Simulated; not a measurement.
## LaY3O6: relaxed-ion elastic tensor

All numbers below come from DFT PBE, scalar-relativistic, plane waves, PAW. Settings: 420 eV plane-wave cutoff, Γ-centred 6×6×2 mesh, fixed occupations. No spin polarisation.

The cell, relaxed at this level:
```
CELL_PARAMETERS angstrom
3.74329 0.00000 0.00000
-1.87165 3.24178 0.00000
0.00000 0.00000 11.93945
ATOMIC_POSITIONS crystal
La 0.33333 0.66667 0.11963
Y 0.66667 0.33333 0.37986
Y 0.66667 0.33333 0.86354
Y 0.33333 0.66667 0.62195
O 0.66667 0.33333 0.18709
O 0.66667 0.33333 0.67438
O 0.33333 0.66667 0.33581
O 0.33333 0.66667 0.81886
O 0.00000 0.00000 0.99220
O 0.00000 0.00000 0.50668
```

The structure comes from a generated guess, relaxed at this level; another structure or a mixture of phases may lie lower.

(1) Give the relaxed-ion elastic constants (GPa, Voigt order xx yy zz yz xz xy, on the Cartesian axes of the cell above).

(2) Is the crystal stable against homogeneous strain?

(3) And the moduli of a polycrystal (Hill averages)?

## Answers

(1)
C11 = 217.2, C12 = 135.6, C13 = 87.5, C14 = 46.3, C22 = 217.2, C23 = 87.5, C24 = -46.3, C33 = 155.4, C44 = 69.5, C55 = 69.5, C56 = 46.3, C66 = 40.8 GPa; the others vanish.

(2) Yes: the least eigenvalue of the tensor is 6.7 GPa.

(3) B = 130 GPa, G = 35 GPa, E = 95 GPa, ν = 0.38.

Time and hardware: the PBE elastic-constant run behind this (10 atoms in its input) needed 38 min (wall time) on one thread of Intel Xeon at 2.5 GHz (Skylake/Cascade Lake), with a peak memory of 0.58 GiB. Launch command: `dft run input.yaml --threads 1 --pin off --max-ram 2560MiB --backend cpu --events-out ev --progress --plain --runs-dir out`. The host was shared with other jobs. The program was a development build.
